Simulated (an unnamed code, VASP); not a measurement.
# Cross-check of InP (InP(110)) between VASP and the unnamed code, part 2 of 3

Wanted: the spread between two codes on one cell, functional and k mesh. The structure shown is the end of the VASP relaxation below.

VASP 6.6.1 and the unnamed code.

So far: The structure; VASP: relaxation, PBE.

### 3. The unnamed code: single point, PBE

Level of this step: the unnamed code beside VASP: Kohn-Sham DFT, plane waves, PBE (unnamed code).

The unnamed code runs on its default PAW (the set named soft_2) files.

The same cell, functional, mesh and smearing now go to the unnamed code, which takes its cutoff from its data sets.

File input.yaml:

```yaml
crystal:
  lattice:
    - [4.07211211, 0.0, 0.0]
    - [0.0, 5.75883617, 0.0]
    - [0.0, 0.0, 33.53467573]
  atoms:
    - { symbol: In, position: [0.0, 0.05015925, 0.25124026] }
    - { symbol: In, position: [0.5, 0.47622247, 0.29973935] }
    - { symbol: In, position: [0.0, 0.98426176, 0.37074045] }
    - { symbol: In, position: [0.5, 0.48137967, 0.43368143] }
    - { symbol: In, position: [0.0, 0.98609882, 0.5] }
    - { symbol: In, position: [0.5, 0.48137967, 0.56631857] }
    - { symbol: In, position: [0.0, 0.98426176, 0.62925955] }
    - { symbol: In, position: [0.5, 0.47622247, 0.70026065] }
    - { symbol: In, position: [0.0, 0.05015925, 0.74875974] }
    - { symbol: P, position: [0.0, 0.74171598, 0.30551502] }
    - { symbol: P, position: [0.5, 0.27741372, 0.22988514] }
    - { symbol: P, position: [0.0, 0.74544587, 0.43526123] }
    - { symbol: P, position: [0.5, 0.25029038, 0.36757734] }
    - { symbol: P, position: [0.0, 0.74544587, 0.56473877] }
    - { symbol: P, position: [0.5, 0.25012299, 0.5] }
    - { symbol: P, position: [0.0, 0.74171598, 0.69448498] }
    - { symbol: P, position: [0.5, 0.25029038, 0.63242266] }
    - { symbol: P, position: [0.5, 0.27741372, 0.77011486] }
hamiltonian:
  xc: pbe
  pseudopotentials: { kind: paw }
kpoints:
  mp_grid: { grid: [6, 4, 1] }
scf:
  occupations: { method: gaussian, width: 0.03 }
  n_extra_bands: 8
efield:
  axis: 3
  dipole_correction: true
  ramp_width: 0.04
output:
  forces: true
  eigenvalues: true
```

The run is started by

```console
> dft run input.yaml --threads 8 --pin off --max-ram 18432MiB --backend cpu --events-out ev --progress --plain --runs-dir out
```

Numbers of over 12 decimals in the logs are rounded to 6 here.

What it wrote:

```text
scf.n_extra_bands = 8 over 81 filled bands (N_el = 162.0): the run solves 89 bands
Engine: dft, aarch64-unknown-linux-gnu
Pseudopotentials: kind: paw
Pseudopotential: In, paw, valence charge 13, recommended cutoff 420 eV (normal), In.paw
Pseudopotential: P, paw, valence charge 5, recommended cutoff 420 eV (normal), P.paw
Functional definition: PBE
  parameter kappa = 0.804
  parameter beta = 0.066725
  exchange = pbe_x(kappa = kappa, mu = beta*pi^2/3)
  correlation = pbe_c(beta = beta)
Crystal: 18 atoms, lattice volume = 786.409 Å³
Basis set: ecut = 420 eV, 15391 PW (Γ), exchange–correlation on 60×80×450 points (8 copies of the dense FFT grid, shifted against one another)
Bands: 89, of which v1, the nominal top of the filled ones, is band 81 counted from 1 (80 counted from 0)
Symmetry: 2 space group operations
k-points: 12 of 24 (time reversal used)
Non-local potential: In, projectors of the file, l = 0: 2, l = 1: 2, l = 2: 2, l = 3: 2
Non-local potential: P, projectors of the file, l = 0: 2, l = 1: 2, l = 2: 2
PAW form: soft (Blöchl's): semilocal exchange-correlation on the pseudo side does not see the compensation charge
PAW one-centre angular grid: In, 590 points (default); XC on 64 Gauss nodes
PAW one-centre angular grid: P, 110 points (default); XC on 64 Gauss nodes
Initial density: superposition of atomic densities (neutral atoms: chi_scale 0, normalization atom), corrected by the library's trained network
Initial wavefunctions: pseudopotential atomic-orbital guess
Functional: x = pbe(κ = 0.804, μ = 0.219515), c = pbe(β = 0.066725)
SCF iter   1: F=—  HF=-57183.889357 eV  |F-HF|=—  |Δ(HF+E_count)|=         —  Δρ=1.49e-3  dr2=4.51e-2  ethr=1.77e-3  p=0.000 e·Å  D=9.50e-14 V/Å  ΔV_dip=-0.00 eV  dr2_dipole=2.06e-9  V_vac-E_F(+/−)=4.55/4.55 eV  ⟨swp⟩=8.8  Hψ=5309  notcnv=0  defer=1
efield: sawtooth ramp at fractional position 0.9800 (placed from the atoms, in the widest stretch of the axis that holds none; the zero of the levels goes with the place), width 0.0400; the density the first Hamiltonian is built on has a dipole p = 0.000 e·Å; the dipole correction subtracts the counter field D = 9.50e-14 V/Å, which shifts the + side's vacuum level by -0.00 eV against the − side's; the planar-averaged density in the ramp window peaks in size at 1.5e-5 e/Å³
preconditioner: auto → Resta (q_TF=auto, 2.097 Å⁻¹)  ε∞=2.9  [insulator: Δε(μ)=0.652 eV  Ē_g=12.107 eV  σ=0.030 eV  W_gap=1.00  n_scr=126 (ndim 8)  ℏωp=16.9 eV  f_vac=0.392  D(μ)=0.00/eV (n_scr^D=0)  ε∞_Penn≈2.9  vacuum switching on, ρ_ref=1.1e-2 e/Å³]
SCF iter   2: F=—  HF=-57183.885369 eV  |F-HF|=—  |Δ(HF+E_count)|=   3.99e-3  Δρ=7.75e-4  dr2=2.55e-2  ethr=2.79e-5  p=-0.000 e·Å  D=-1.66e-6 V/Å  ΔV_dip=0.00 eV  dr2_dipole=7.65e-9  V_vac-E_F(+/−)=4.64/4.64 eV  ⟨swp⟩=3.2  Hψ=2333  notcnv=0  defer=32
SCF iter   3: F=—  HF=-57183.884139 eV  |F-HF|=—  |Δ(HF+E_count)|=   1.23e-3  Δρ=4.73e-4  dr2=6.91e-3  ethr=1.57e-5  p=0.000 e·Å  D=4.10e-6 V/Å  ΔV_dip=-0.00 eV  dr2_dipole=3.67e-9  V_vac-E_F(+/−)=4.52/4.52 eV  ⟨swp⟩=2.6  Hψ=1329  notcnv=0  defer=32
SCF iter   4: F=—  HF=-57183.884360 eV  |F-HF|=—  |Δ(HF+E_count)|=   2.21e-4  Δρ=2.55e-4  dr2=1.60e-3  ethr=4.26e-6  p=-0.000 e·Å  D=-2.10e-6 V/Å  ΔV_dip=0.00 eV  dr2_dipole=1.18e-9  V_vac-E_F(+/−)=4.53/4.53 eV  ⟨swp⟩=2.0  Hψ=1201  notcnv=0  defer=32
SCF iter   5: F=—  HF=-57183.884455 eV  |F-HF|=—  |Δ(HF+E_count)|=   9.55e-5  Δρ=9.79e-5  dr2=2.14e-4  ethr=9.85e-7  p=0.000 e·Å  D=3.47e-6 V/Å  ΔV_dip=-0.00 eV  dr2_dipole=4.32e-9  V_vac-E_F(+/−)=4.52/4.52 eV  ⟨swp⟩=2.0  Hψ=1280  notcnv=0  defer=32
SCF iter   6: F=—  HF=-57183.884523 eV  |F-HF|=—  |Δ(HF+E_count)|=   6.74e-5  Δρ=2.78e-5  dr2=8.70e-6  ethr=1.32e-7  p=-0.000 e·Å  D=-7.30e-6 V/Å  ΔV_dip=0.00 eV  dr2_dipole=1.70e-8  V_vac-E_F(+/−)=4.52/4.52 eV  ⟨swp⟩=2.1  Hψ=1464  notcnv=0  defer=32
SCF iter   7: F=—  HF=-57183.884501 eV  |F-HF|=—  |Δ(HF+E_count)|=   2.19e-5  Δρ=8.43e-6  dr2=1.07e-6  ethr=5.37e-9  p=0.000 e·Å  D=2.08e-5 V/Å  ΔV_dip=-0.00 eV  dr2_dipole=1.47e-7  V_vac-E_F(+/−)=4.52/4.52 eV  ⟨swp⟩=2.1  Hψ=1996  notcnv=0  defer=32
SCF iter   8: F=—  HF=-57183.884502 eV  |F-HF|=—  |Δ(HF+E_count)|=   1.26e-6  Δρ=3.52e-6  dr2=7.56e-7  ethr=6.58e-10  p=-0.000 e·Å  D=-4.95e-5 V/Å  ΔV_dip=0.00 eV  dr2_dipole=7.98e-7  V_vac-E_F(+/−)=4.52/4.52 eV  ⟨swp⟩=3.1  Hψ=2117  notcnv=0  defer=32
SCF iter   9: F=—  HF=-57183.884502 eV  |F-HF|=—  |Δ(HF+E_count)|=   3.03e-8  Δρ=1.91e-6  dr2=1.31e-7  ethr=4.67e-10  p=0.000 e·Å  D=1.89e-5 V/Å  ΔV_dip=-0.00 eV  dr2_dipole=1.16e-7  V_vac-E_F(+/−)=4.52/4.52 eV  ⟨swp⟩=2.0  Hψ=1264  notcnv=0  defer=32
SCF iter  10: F=-57183.884502 eV  HF=-57183.884502 eV  |F-HF|=3.48e-9  |Δ(HF+E_count)|=   1.97e-8  Δρ=8.09e-7  dr2=1.00e-8  ethr=6.17e-11  p=0.000 e·Å  D=2.58e-6 V/Å  ΔV_dip=-0.00 eV  dr2_dipole=2.07e-9  V_vac-E_F(+/−)=4.52/4.52 eV  ⟨swp⟩=11.8  Hψ=4853  notcnv=0
SCF 1 converged in 10 iterations: F = -57183.884502 eV  dr2 = 1.00e-8
  greatest PAW one-centre occupation: 0.982 electrons in one spin orbital (limit 2), on the In atom at site 0 (counted from 0), in its partial waves of l = 2
SCF converged after 10 iterations
Free energy (F): -57183.884502 eV
Harris-Foulkes:  -57183.884502 eV  (|F-HF|=3.48e-9)
Internal energy: -57183.884502 eV  (E = F + TS)
E sigma→0 (E₀):  -57183.884502 eV
Fermi energy:    2.419098 eV
Dipole field:    D = -0.000028 V/Å  (p = -0.000123 e·Å, saw-weighted, corrected)
Work function:   Φ+ = 4.5211 eV   Φ− = 4.5201 eV
Levels:          The Fermi level and band energies are counted from a zero that moves with the ramp; work functions are not
--- Per-component energies (eV) ---
  E_band       = -1281.086000
  E_kinetic    = 2809.981033
  E_local      = -112293.585086  (includes V_loc(G=0)·N_el)
  E_nonlocal   = 3611.812266
  E_hartree    = 54414.321222
  E_xc         = -2484.429010
  E_vxc        = -1431.771390  (∫ρ·V_xc dr)
  E_paw        = -42523.678601  (= ΣΔE_a)
  E_vpaw       = -2806.159930  (= ΣTr[D̂ρ^β])
  E_aug_tail   = 0.000261  (compensation charges beyond the density's cutoff)
  E_efield     = 0.000000  (sawtooth field / dipole correction)
  E_vefield    = 0.000000  (∫n·V_field dr)
  E_ewald      = 39281.693413
  E_smearing   = -0.000000  (= −TS)
  E_closure    = 0.000000  (closes the sum)
  Σ components = -57183.884502   (vs F -57183.884502, Δ=0.00e0)
--- Forces (eV/Å), atoms counted from 1 ---
  atom   1  In     0.00000000     0.06262623     0.03609297
  atom   2  In     0.00000000     0.07418746     0.04179395
  atom   3  In     0.00000000     0.03531690    -0.03493271
  atom   4  In     0.00000000     0.04602938     0.01831853
  atom   5  In     0.00000000     0.00711693    -0.00000584
  atom   6  In     0.00000000     0.04603530    -0.01833523
  atom   7  In     0.00000000     0.03532186     0.03490949
  atom   8  In     0.00000000     0.07418542    -0.04181690
  atom   9  In     0.00000000     0.06261535    -0.03610049
  atom  10  P      0.00000000     0.00170082    -0.01836199
  atom  11  P      0.00000000    -0.09383805     0.18048656
  atom  12  P      0.00000000    -0.01580728    -0.01724900
  atom  13  P      0.00000000    -0.07945622     0.04148978
  atom  14  P      0.00000000    -0.01580991     0.01726495
  atom  15  P      0.00000000    -0.06862757     0.00000503
  atom  16  P      0.00000000     0.00170274     0.01839520
  atom  17  P      0.00000000    -0.07945826    -0.04145677
  atom  18  P      0.00000000    -0.09384088    -0.18047573
  max |Σ_I F_I| component: 2.18e-5 eV/Å
--- Band table (eV; the first three rows and the last of 12) ---
  k-point 0: bands = [... 77 lower, 1.7187, 1.7893, 1.9825, 2.0800, 2.7582, 3.3085, 3.3617, 3.9329, ... 4 higher]
  k-point 1: bands = [... 77 lower, 1.4705, 1.5646, 1.6403, 1.6568, 3.4907, 3.7165, 3.8049, 3.8224, ... 4 higher]
  k-point 2: bands = [... 77 lower, 1.1306, 1.1544, 1.2154, 1.2354, 3.6433, 3.7597, 3.8022, 3.9823, ... 4 higher]
  k-point 11: bands = [... 77 lower, 0.7444, 0.8060, 1.0676, 1.1472, 2.9456, 3.3505, 3.3652, 4.2762, ... 4 higher]
```

It took 31 s on 8 threads of Arm Neoverse N1, shared host; peak memory 2.9 GiB.

### 4. Comparison

Known differences besides the potentials themselves: the data sets hold 162 valence electrons in the unnamed code (default PAW (the set named soft_2) files) and 72 in VASP; the cutoff is 420 eV in the unnamed code and 320 eV in VASP (PREC = Normal, projectors in real space); VASP leaves aspherical gradient terms in its spheres out (LASPH is not set), the unnamed code keeps them. Total energies have different zeros and are not compared.

Both answers:

```
              quantity  unnamed  VASP  difference
gap on the k mesh (eV)   0.678  0.711      -0.033
```

At this near-relaxed geometry the largest component of a force difference is 179 meV/Å. A gap on the mesh is an upper bound, since the band edges may lie between its points.

### 5. Other set-ups

Further runs change the set-up of one program: the unnamed code's method, potentials or start, or VASP's data sets, cutoff or form of LDA. The table gives the unnamed code less VASP for each quantity, since a change that brings one quantity closer may part another.

```
                                       run  r.m.s. force difference (meV/Å)  gap on the k mesh (eV)
                                  as above                               48                  -0.033
  unnamed's larger PAW set (cutoff 620 eV)                               48                  -0.032
norm-conserving potentials (cutoff 952 eV)                               45                  -0.035
```

Wall times of the further runs, in the table's order: the unnamed code 91 s and the unnamed code 2.2 min, on 8 threads of Arm Neoverse N1, shared host.

### 6. The unnamed code: band structure, PBE

The same path points are solved in both programs, so levels can be compared one by one.

File input.yaml:

```yaml
crystal:
  lattice:
    - [4.0721121061, 0.0, 0.0]
    - [0.0, 5.758836168, 0.0]
    - [0.0, 0.0, 33.5346757296]
  atoms:
    - { symbol: In, position: [0.0, 0.0501592474, 0.251240257] }
    - { symbol: In, position: [0.5, 0.476222469, 0.299739351] }
    - { symbol: In, position: [0.0, 0.9842617602, 0.3707404455] }
    - { symbol: In, position: [0.5, 0.4813796668, 0.4336814281] }
    - { symbol: In, position: [0.0, 0.9860988244, 0.5] }
    - { symbol: In, position: [0.5, 0.4813796668, 0.5663185719] }
    - { symbol: In, position: [0.0, 0.9842617602, 0.6292595545] }
    - { symbol: In, position: [0.5, 0.476222469, 0.700260649] }
    - { symbol: In, position: [0.0, 0.0501592474, 0.748759743] }
    - { symbol: P, position: [0.0, 0.741715975, 0.3055150199] }
    - { symbol: P, position: [0.5, 0.2774137225, 0.2298851357] }
    - { symbol: P, position: [0.0, 0.7454458686, 0.4352612338] }
    - { symbol: P, position: [0.5, 0.2502903846, 0.3675773438] }
    - { symbol: P, position: [0.0, 0.7454458686, 0.5647387662] }
    - { symbol: P, position: [0.5, 0.2501229871, 0.5] }
    - { symbol: P, position: [0.0, 0.741715975, 0.6944849801] }
    - { symbol: P, position: [0.5, 0.2502903846, 0.6324226562] }
    - { symbol: P, position: [0.5, 0.2774137225, 0.7701148643] }
hamiltonian:
  xc: pbe
  pseudopotentials: { kind: paw }
kpoints:
  mp_grid: { grid: [6, 4, 1] }
  band_path:
    path:
      - [0.0, 0.0, 0.0]
      - [0.07692, 0.0, 0.0]
      - [0.15385, 0.0, 0.0]
      - [0.26923, 0.0, 0.0]
      - [0.34615, 0.0, 0.0]
      - [0.42308, 0.0, 0.0]
      - [0.5, 0.0, 0.0]
      - [0.5, 0.07692, 0.0]
      - [0.5, 0.19231, 0.0]
      - [0.5, 0.26923, 0.0]
      - [0.5, 0.34615, 0.0]
      - [0.5, 0.46154, 0.0]
      - [0.5, 0.5, 0.0]
      - [0.42308, 0.5, 0.0]
      - [0.30769, 0.5, 0.0]
      - [0.23077, 0.5, 0.0]
      - [0.11538, 0.5, 0.0]
      - [0.03846, 0.5, 0.0]
      - [0.0, 0.5, 0.0]
      - [0.0, 0.38462, 0.0]
      - [0.0, 0.30769, 0.0]
      - [0.0, 0.23077, 0.0]
      - [0.0, 0.11538, 0.0]
      - [0.0, 0.03846, 0.0]
      - [0.03846, 0.03846, 0.0]
      - [0.11538, 0.11538, 0.0]
      - [0.19231, 0.19231, 0.0]
      - [0.30769, 0.30769, 0.0]
      - [0.38462, 0.38462, 0.0]
      - [0.5, 0.5, 0.0]
    npoints: 1
scf:
  occupations: { method: gaussian, width: 0.03 }
  n_extra_bands: 15
efield:
  axis: 3
  dipole_correction: true
  ramp_width: 0.04
output:
  forces: true
  eigenvalues: true
```

What it wrote:

```text
[...]
Crystal: 18 atoms, lattice volume = 786.409 Å³
Basis set: ecut = 420 eV, 15391 PW (Γ), exchange–correlation on 60×80×450 points (8 copies of the dense FFT grid, shifted against one another)
Bands: 96, of which v1, the nominal top of the filled ones, is band 81 counted from 1 (80 counted from 0)
Symmetry: 2 space group operations
[...]
k-point 0: bands = [... 77 lower, 1.7188, 1.7893, 1.9826, 2.0800, 2.7582, 3.3085, 3.3617, 3.9329, ... 11 higher]
  k-point 1: bands = [... 77 lower, 1.4705, 1.5646, 1.6403, 1.6568, 3.4908, 3.7165, 3.8049, 3.8224, ... 11 higher]
  k-point 2: bands = [... 77 lower, 1.1306, 1.1544, 1.2154, 1.2355, 3.6433, 3.7597, 3.8022, 3.9823, ... 11 higher]
  k-point 11: bands = [... 77 lower, 0.7444, 0.8061, 1.0676, 1.1472, 2.9456, 3.3505, 3.3653, 4.2762, ... 11 higher]
[key lines of the parts left out:]
SCF converged after 9 iterations
Free energy (F): -57183.884502 eV
Fermi energy:    2.419141 eV
Dipole field:    D = -0.000029 V/Å  (p = -0.000126 e·Å, saw-weighted, corrected)
Work function:   Φ+ = 4.5212 eV   Φ− = 4.5202 eV
```

Wall time 72 s (8 threads); peak memory 4 GiB; 9.5 min of CPU time.

(Part 2 of 3 ends here.)

[Lines on the potential files, build, host, timing and source positions are cut from VASP's logs without a mark.]

[Logs are printed without paths, hosts, clocks, repeated set-up lines and the standing remarks that a program may print on its own settings, such as how far it seeks lower states.]

[Hosts, paths, dates, database ids (printed as entryN), source tags and the programs' standing remarks are cut or masked in the printed files.]
